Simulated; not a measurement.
A crystal relaxed with r2SCAN has space group P6_3/mmc (No. 194) and a = 5.344 Å, c = 6.239 Å.

```json
{"atom": "Xx", "site": "2c", "x": "0.3333", "y": "0.6667", "z": "0.2500"}
{"atom": "Cl", "site": "2d", "x": "0.6667", "y": "0.3333", "z": "0.2500"}
```

The r2SCAN gap is direct at Γ: 5.35 eV. With HSE06 the gap is 6.02 eV and direct, at Γ. Meshes: r2SCAN 6×6×4, HSE06 6×6×4. r2SCAN's ε∞ is 1.9 along x and y, 2.0 along z.

**Question.** Which element is Xx?
A. Na
B. K
C. H
D. Cs

**Answer.** B. Xx is K: KCl, h-MgO type. K has 5 Cl at 3.09–3.12 Å; Cl has 5 K at 3.09–3.12 Å.

All values are calculated for a non-magnetic cell, which may be hypothetical.

The meshes of the hybrids are coarse, so their gaps aren't converged to the digits shown.

Timing: 8 timed runs behind this (inputs of 4 atoms) took 2.5 s to 8.9 min of wall time each (median 18 s), on 2 threads (processor not recorded). The program was a development build.
